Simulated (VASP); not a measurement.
## A VASP 6.6.1 single-point calculation on BaF₂

INCAR

```
GGA = PE
NELM = 76
SIGMA = 0.02
ISPIN = 2
IVDW = 20
IBRION = -1
PREC = Accurate
LASPH = .TRUE.
EDIFF = 1E-7
MAGMOM = 0.5 0.5 0.5
LCHARG = .FALSE.
ISIF = 2
NSW = 0
ENCUT = 520
LWAVE = .FALSE.
NBANDS = 19
ISMEAR = -1
LREAL = .FALSE.
```

KPOINTS

```
KPOINTS created by Atomic Simulation Environment
0
Gamma
8 8 8
0 0 0
```

POSCAR

```
Ba F
 1.0000000000000000
     0.0000000000000000    3.1900786851000000    3.1900786851000000
     3.1900786851000000    0.0000000000000000    3.1900786851000000
     3.1900786851000000    3.1900786851000000    0.0000000000000000
 Ba  F
   1   2
Cartesian
  0.0000000000000000  0.0000000000000000  0.0000000000000000
  1.5950393425500000  1.5950393425500000  1.5950393425500000
  4.7851180276500003  4.7851180276500003  4.7851180276500003
```

The recommended PBE PAW datasets give the neutral cell 24 valence electrons.

Command

```
mpirun -np 1 vasp_std
```

OSZICAR

```
N       E                     dE             d eps       ncg     rms          rms(c)
DAV:   1     0.146784527019E+03    0.14678E+03   -0.12489E+04  2212   0.114E+03
DAV:   2    -0.111138072226E+02   -0.15790E+03   -0.15262E+03  2803   0.258E+02
DAV:   3    -0.185801101647E+02   -0.74663E+01   -0.74393E+01  2745   0.569E+01
DAV:   4    -0.187012399718E+02   -0.12113E+00   -0.12089E+00  2759   0.665E+00
DAV:   5    -0.187047602387E+02   -0.35203E-02   -0.35198E-02  2599   0.871E-01    0.976E+00
DAV:   6    -0.170837550116E+02    0.16210E+01   -0.81885E+00  2300   0.202E+01    0.411E+00
DAV:   7    -0.170835366352E+02    0.21838E-03   -0.26939E-01  2344   0.386E+00    0.205E+00
DAV:   8    -0.170918970627E+02   -0.83604E-02   -0.57271E-02  2293   0.241E+00    0.912E-01
DAV:   9    -0.171057830020E+02   -0.13886E-01   -0.87154E-03  2290   0.723E-01    0.273E-01
DAV:  10    -0.171088930197E+02   -0.31100E-02   -0.14810E-03  2430   0.252E-01    0.124E-01
DAV:  11    -0.171114645590E+02   -0.25715E-02   -0.16923E-03  2290   0.252E-01    0.321E-02
DAV:  12    -0.171115630577E+02   -0.98499E-04   -0.13890E-04  2632   0.746E-02    0.142E-02
DAV:  13    -0.171115772854E+02   -0.14228E-04   -0.17351E-05  2327   0.333E-02    0.798E-03
DAV:  14    -0.171115847989E+02   -0.75135E-05   -0.11988E-05  2317   0.262E-02    0.291E-03
DAV:  15    -0.171115833483E+02    0.14506E-05   -0.26711E-06  2297   0.116E-02    0.826E-04
DAV:  16    -0.171115835822E+02   -0.23391E-06   -0.23103E-07  2271   0.332E-03    0.543E-04
DAV:  17    -0.171115837362E+02   -0.15403E-06   -0.31477E-07  2145   0.397E-03    0.161E-04
DAV:  18    -0.171115836677E+02    0.68566E-07   -0.90244E-08  2055   0.218E-03
   1 F= -.18554557E+02 E0= -.18554557E+02  d E =-.695467E-12  mag=    -0.0000
```

Standard output (part)

```
POSCAR found type information on POSCAR BaF
 POSCAR found :  2 types and       3 ions
 LDA part: xc-table for (Slater+PW92), standard interpolation
 POSCAR, INCAR and KPOINTS ok, starting setup
 WAVECAR not read
 entering main loop
 augmentation electrons   24.3020309107131
 total        electrons   24.3020309107131
 augmentation electrons  9.073191064188472E-009
 total        electrons  9.073191064188472E-009
 augmentation electrons   412.048124521883
 total        electrons   412.048124521883
 augmentation electrons   411.620051840023
 total        electrons   411.620051840023
 augmentation electrons   1.20382959278223
 soft         electrons   23.0982017310919
 total        electrons   24.3020313238741
 augmentation electrons -2.395935197769464E-007
 soft         electrons  2.486666996759368E-007
 total        electrons  9.073179898990377E-009
 translations:           2           2           2
```

It converged. Results: pressure -2.8 GPa; magnetic moment of the cell 0.00 μB.

On sound settings PBE gives a gap of 6.39 eV on its mesh and a pressure of -2.2 GPa for the intended cell.

The run took about 78 s on one core of a shared host (Intel Xeon Platinum 8488C) and held 0.27 GiB at most.
